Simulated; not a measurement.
The elements of this relaxed trial crystal are hidden behind letters.

```
lattice vectors (Å)
   0.0000    3.5147    3.5147
   3.5147    0.0000    3.5147
   3.5147    3.5147    0.0000
fractional positions
X 0.0000 0.0000 0.0000
Z 0.2500 0.2500 0.2500
Z 0.7500 0.7500 0.7500
Q 0.6763 0.3237 0.3237
Q 0.3237 0.6763 0.3237
Q 0.3237 0.6763 0.6763
Q 0.6763 0.3237 0.6763
Q 0.3237 0.3237 0.6763
Q 0.6763 0.6763 0.3237
```

The calculation used DFT PBE, scalar-relativistic, plane waves, PAW. Settings of the last relaxation (9-atom cell): 420 eV, 10×10×10 k points, Gaussian smearing of 0.10 eV, no spin polarisation.

| Quantity | Value |
| --- | --- |
| Space group | Fm-3m (No. 225) |
| Conventional cell | a = 7.029 Å |
| Volume per atom | 9.65 Å³ |
| Density | 3.51 g/cm³ |
| Formation energy | +0.20 eV/atom |
| Gap on the 10×10×10 mesh of the 9-atom cell | 0 eV (a metal) |

Energies are uncorrected and count from the elements' standard states at the same level.

Task: X is an s-block element of period 3, Z is a d-block element of period 4 and Q is a p-block element of period 2. Which elements are they?

Result: X = Na, Z = Ti, Q = B, so the formula is NaTi2B6. Density times volume gives a mean mass of 3.51 × 9.65/1.6605 = 20.4 u per atom, and this set has 20.4 u. Among the elements that the hints allow, noble gases aside, only these give it. Na is surrounded by 6 B at 2.28 Å and 8 Ti at 3.04 Å; around Ti lie 12 B at 2.54 Å and 4 Na at 3.04 Å; B has 4 B at 1.75 Å, 1 Na at 2.28 Å, 1 B at 2.48 Å and 4 Ti at 2.54 Å.

The cell is a metal run without spin; a magnetic state may lie lower. Symmetry constrained the relaxation, so the result can be a saddle point.

Wall time of the runs with 9 atoms in the input, where recorded: PBE single point, 1.2 s; PBE cell relaxation (2 runs), 10 to 18 s each. They ran on one thread of Intel Xeon 6975P-C (Granite Rapids). Launch command: `dft run input.yaml --threads 1 --pin off --max-ram 2048MiB --backend cpu --events-out ev --progress --plain --runs-dir out`. This isn't a like-for-like benchmark. The hosts were shared, so the times are rough. The program was a development build.
